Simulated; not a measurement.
## Settings compared: CeAsS

Launch command:

```bash
dft run input.yaml --threads 1 --pin off --max-ram 2560MiB --backend cpu --events-out ev --progress --plain --runs-dir out
```

The input file (plane waves):

```yaml
crystal:
  lattice:
    - [4.021103, 0.0, 0.0]
    - [0.0, 4.021103, 0.0]
    - [0.0, 0.0, 8.467774]
  atoms:
    - { symbol: As, position: [0.0, 0.0, 0.0] }
    - { symbol: As, position: [0.5, 0.5, 0.0] }
    - { symbol: S, position: [0.5, 0.0, 0.6334] }
    - { symbol: S, position: [0.0, 0.5, 0.3666] }
    - { symbol: Ce, position: [0.5, 0.0, 0.2888] }
    - { symbol: Ce, position: [0.0, 0.5, 0.7112] }
  symmetry: { tolerance: 0.0003 }
kpoints:
  mp_grid: { grid: [5, 5, 2], shift: [0, 0, 0] }
magnetization:
  spin_polarized: false
scf:
  occupations: { method: fermi_dirac, width: 0.1074 }
hamiltonian:
  pseudopotentials: { kind: paw }
  xc: pbe
basis:
  ecutwfc: 420
output:
  forces: true
  stress: true
  eigenvalues: true
```

Origin of the cell: a known structure type with other elements, at an estimated volume, so it need not be a known compound.

Output of this run (shortened):

```
band count auto-derived: 52 (N_el = 66.0; filled up to band 33; 40 by the electrons, moments and atoms)
Pseudopotentials: kind: paw
Pseudopotential: As, paw, valence charge 15, recommended cutoff 420 eV (normal), As.paw
Pseudopotential: S, paw, valence charge 6, recommended cutoff 420 eV (normal), S.paw
Pseudopotential: Ce, paw, valence charge 12, recommended cutoff 420 eV (normal), Ce.paw
Functional definition: PBE
  exchange = pbe_x(kappa = kappa, mu = beta*pi^2/3)
  correlation = pbe_c(beta = beta)
Crystal: 6 atoms, lattice volume = 136.918 Å³
Basis set: ecut = 420 eV, 2685 PW (Γ), exchange–correlation on 54×54×120 points (8 copies of the dense FFT grid, shifted against one another)
Bands: 52, of which v1, the nominal top of the filled ones, is band 33 counted from 1 (32 counted from 0)
Symmetry: 16 space group operations
[… 8 lines left out …]
Initial density: superposition of atomic densities (neutral atoms: chi_scale 0, normalization atom), corrected by the library's trained network
Functional: x = pbe(κ = 0.804, μ = 0.219515), c = pbe(β = 0.066725)
SCF iter   1: F=—  HF=-24677.122759 eV  Δρ=6.20e-3  dr2=6.93e-2
SCF iter   2: F=—  HF=-24677.125976 eV  Δρ=3.47e-3  dr2=2.31e-2
SCF iter   3: F=—  HF=-24677.128623 eV  Δρ=8.95e-4  dr2=1.29e-3
SCF iter   4: F=—  HF=-24677.128268 eV  Δρ=3.75e-4  dr2=4.26e-4
SCF iter   5: F=—  HF=-24677.128243 eV  Δρ=1.87e-4  dr2=7.63e-5
SCF iter   6: F=—  HF=-24677.128304 eV  Δρ=8.15e-5  dr2=2.65e-5
SCF iter   7: F=—  HF=-24677.128303 eV  Δρ=3.37e-5  dr2=4.02e-6
SCF iter   8: F=—  HF=-24677.128303 eV  Δρ=8.89e-6  dr2=1.61e-7
SCF iter   9: F=-24677.128303 eV  HF=-24677.128303 eV  Δρ=2.46e-6  dr2=1.61e-8
SCF 1 converged in 9 iterations: F = -24677.128303 eV  dr2 = 1.61e-8
SCF converged after 9 iterations
Free energy (F): -24677.128303 eV
Harris-Foulkes:  -24677.128303 eV  (|F-HF|=4.00e-9)
Internal energy: -24676.683798 eV  (E = F + TS)
E sigma→0 (E₀):  -24676.906051 eV
Entropy (-TS):   -0.444505 eV (-74.084 meV/atom)
Fermi energy:    11.496097 eV
--- Per-component energies (eV) ---
  E_band       = -448.428535
  E_kinetic    = 1161.393360
  E_local      = -5345.911880  (includes V_loc(G=0)·N_el)
  E_nonlocal   = -1370.885734
  E_hartree    = 2705.726211
  E_xc         = -801.407812
  E_vxc        = -831.855767  (∫ρ·V_xc dr)
  E_paw        = -15826.537295  (= ΣΔE_a)
  E_vpaw       = 527.379396  (= ΣTr[D̂ρ^β])
  E_aug_tail   = 0.000020  (compensation charges beyond the density's cutoff)
  E_ewald      = -5199.060668
  E_smearing   = -0.444505  (= −TS)
  Σ components = -24677.128303   (vs F -24677.128303, Δ=0.00e0)
--- Forces (eV/Å), atoms counted from 1 ---
  atom   1  As     0.000000     0.000000     0.000000
  atom   2  As     0.000000     0.000000    -0.000000
  atom   3  S      0.000000     0.000000    -0.011510
  atom   4  S      0.000000     0.000000     0.011510
  atom   5  Ce     0.000000     0.000000    -0.081950
  atom   6  Ce     0.000000     0.000000     0.081950
  max |Σ_I F_I| component: 1.39e-17 eV/Å
--- Stress (GPa, compression-positive) ---
       -3.638106       0.000000       0.000000
        0.000000      -3.638106       0.000000
        0.000000       0.000000      -1.736683
  P = ⅓ Tr σ = -3.0043 GPa (-30.043 kbar)
```

The same input was run again with these changes:

1. `hamiltonian.pseudopotentials` { kind: paw } → { kind: nc, accuracy: standard }; `scf.eigensolver.kind` default → davidson; `basis.ecutwfc` 420 → "300 eV"
2. `kpoints.mp_grid.grid` [5, 5, 2] → [2, 2, 1]; `accuracy` default → medium
3. `scf.max_iter` default → 1

```tsv
run	end	SCF iterations	P (GPa)	max force component (eV/Å)	gap on mesh (eV)	moment (μB)	ΔE(σ→0) (meV/atom)
base	converged	9	-3.00	0.082	none	–	0
1	input refused	0	–	–	–	–	–
2	converged	9	-4.62	0.910	–	–	162.65
3	SCF not converged	1	–	–	–	–	–
```

Energies are compared only where functional, datasets, charge and starting cell are the same.

Not properties of the system: run 2 (too coarse or loose: `kpoints.mp_grid.grid` = [2, 2, 1]).

Caveats of the base run: f shells without a U or exact exchange are poorly placed; no spin polarisation, so a magnetic state may lie lower; no spin-orbit coupling, though heavy elements are present; the k mesh is coarse if the cell is a metal.

The base run took 3.3 s on 1 thread of Intel(R) Xeon(R) 6975P-C (Granite Rapids), on a shared host, peak memory 0.48 GiB, from the program's own first density.
